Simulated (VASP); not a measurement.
**TlBr in VASP 6.6.1, single-point calculation**

INCAR

```
IBRION = -1
LASPH = .TRUE.
LREAL = .FALSE.
LCHARG = .FALSE.
ISIF = 2
LWAVE = .FALSE.
SIGMA = 0.02
ENCUT = 520
METAGGA = TPSS
NBANDS = 17
NELM = 120
MAGMOM = -3 3
PREC = Accurate
EDIFF = 1E-9
NSW = 0
ISPIN = 2
ISMEAR = -1
```

KPOINTS

```
KPOINTS created by Atomic Simulation Environment
0
Gamma
6 6 6
0 0 0
```

POSCAR

```
Tl Br
 1.0000000000000000
     0.0000000000000000    3.3407209153999999    3.3407209153999999
     3.3975131709999999    0.0000000000000000    3.3407209153999999
     3.3975131709999999    3.3407209153999999    0.0000000000000000
 Tl  Br
   1   1
Cartesian
  0.0000000000000000  0.0000000000000000  0.0000000000000000
  3.3975131709999999  3.3407209153999995  3.3407209153999995
```

The recommended PBE PAW datasets give the neutral cell 20 valence electrons.

Command

```
mpirun -np 1 vasp_std
```

OSZICAR

```
N       E                     dE             d eps       ncg     rms          rms(c)
DAV:   1     0.914077889203E+02    0.91408E+02   -0.94275E+03  2072   0.100E+03
DAV:   2    -0.648456147299E+01   -0.97892E+02   -0.94907E+02  2521   0.219E+02
DAV:   3    -0.105793570269E+02   -0.40948E+01   -0.40815E+01  2426   0.395E+01
DAV:   4    -0.106054529282E+02   -0.26096E-01   -0.26091E-01  2726   0.364E+00
DAV:   5    -0.106056783152E+02   -0.22539E-03   -0.22538E-03  2647   0.331E-01    0.148E+01
DAV:   6    -0.134953854296E+02   -0.28897E+01   -0.51138E+00  2164   0.228E+01    0.520E+00
DAV:   7    -0.136292323070E+02   -0.13385E+00   -0.41941E-01  2216   0.456E+00    0.176E+00
DAV:   8    -0.136238883854E+02    0.53439E-02   -0.11790E-01  2326   0.164E+00    0.107E+00
DAV:   9    -0.136297849204E+02   -0.58965E-02   -0.19687E-02  2187   0.802E-01    0.430E-01
DAV:  10    -0.136333870328E+02   -0.36021E-02   -0.36104E-03  2299   0.360E-01    0.236E-01
...
DAV:  15    -0.136375196681E+02   -0.26280E-04   -0.31041E-05  2385   0.331E-02    0.601E-03
DAV:  16    -0.136375396425E+02   -0.19974E-04   -0.51243E-05  2088   0.407E-02    0.403E-03
DAV:  17    -0.136375411014E+02   -0.14589E-05   -0.26267E-06  2568   0.988E-03    0.204E-03
DAV:  18    -0.136375418963E+02   -0.79483E-06   -0.24514E-06  2084   0.937E-03    0.567E-04
DAV:  19    -0.136375420386E+02   -0.14234E-06   -0.29838E-07  2435   0.339E-03    0.559E-04
DAV:  20    -0.136375420914E+02   -0.52751E-07   -0.54258E-08  2096   0.149E-03    0.208E-04
DAV:  21    -0.136375421154E+02   -0.24012E-07   -0.48314E-08  2119   0.139E-03    0.988E-05
DAV:  22    -0.136375421143E+02    0.10739E-08   -0.14373E-09  2610   0.248E-04    0.670E-05
DAV:  23    -0.136375421150E+02   -0.74988E-09   -0.67268E-10  1960   0.170E-04
   1 F= -.13637542E+02 E0= -.13637542E+02  d E =-.476121E-12  mag=     0.0000
```

It converged. Results: pressure 0.3 GPa; magnetic moment of the cell 0.00 μB.

On sound settings PBE gives a gap of 2.23 eV on its mesh and a pressure of 0.4 GPa for the intended cell.

The run took about 2.8 min on one core of a shared host (Intel Xeon 6975P-C) and held 0.28 GiB at most.
